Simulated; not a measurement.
Al$_{2}$GaN$_{3}$: relaxed-ion elastic tensor

These are results of DFT PBE, scalar-relativistic, plane waves, PAW, not measurements. Plane waves to 420 eV; Γ-centred k mesh 6×6×6; fixed occupations. No spin polarisation.

Equilibrium structure at this level:
```
Al Ga N
1.0
     5.46850    0.00000    0.00000
    -2.73425    4.73586    0.00000
     0.00000    0.00000    5.10371
Al Ga N
4 2 6
Direct
  0.66880 0.00000 0.99726
  0.33120 0.33120 0.99726
  0.00000 0.66880 0.99726
  0.00000 0.00000 0.49864
  0.66667 0.33333 0.49856
  0.33333 0.66667 0.49856
  0.67553 0.00000 0.37153
  0.32447 0.32447 0.37153
  0.00000 0.67553 0.37153
  0.00000 0.00000 0.87381
  0.66667 0.33333 0.88702
  0.33333 0.66667 0.88702
```

The structure comes from a generated guess, relaxed at this level; another structure or a mixture of phases may lie lower.

Q: Give the relaxed-ion elastic constants (GPa, Voigt order xx yy zz yz xz xy, on the Cartesian axes of the cell above).

A:
C11 = 355.4, C12 = 122.3, C13 = 90.1, C15 = -1.4, C22 = 355.4, C23 = 90.1, C25 = 1.4, C33 = 364.5, C44 = 101.2, C46 = 1.4, C55 = 101.2, C66 = 116.6 GPa; the others vanish.

Q: Is the crystal stable against homogeneous strain?

A: Yes: the least eigenvalue of the tensor is 101.1 GPa.

Q: And the moduli of a polycrystal (Hill averages)?

A: B = 187 GPa, G = 114 GPa, E = 285 GPa, ν = 0.25.

A run of the PBE elastic-constant calculation behind this (12 atoms in its input) took 4.7 min on 4 threads of Intel Xeon 6975P-C (Granite Rapids), with a peak memory of 0.94 GiB. Launch command: `dft run input.yaml --threads 4 --pin off --max-ram 8192MiB --backend cpu --events-out ev --progress --plain --runs-dir out`. The host was shared with other jobs. The program was a development build.
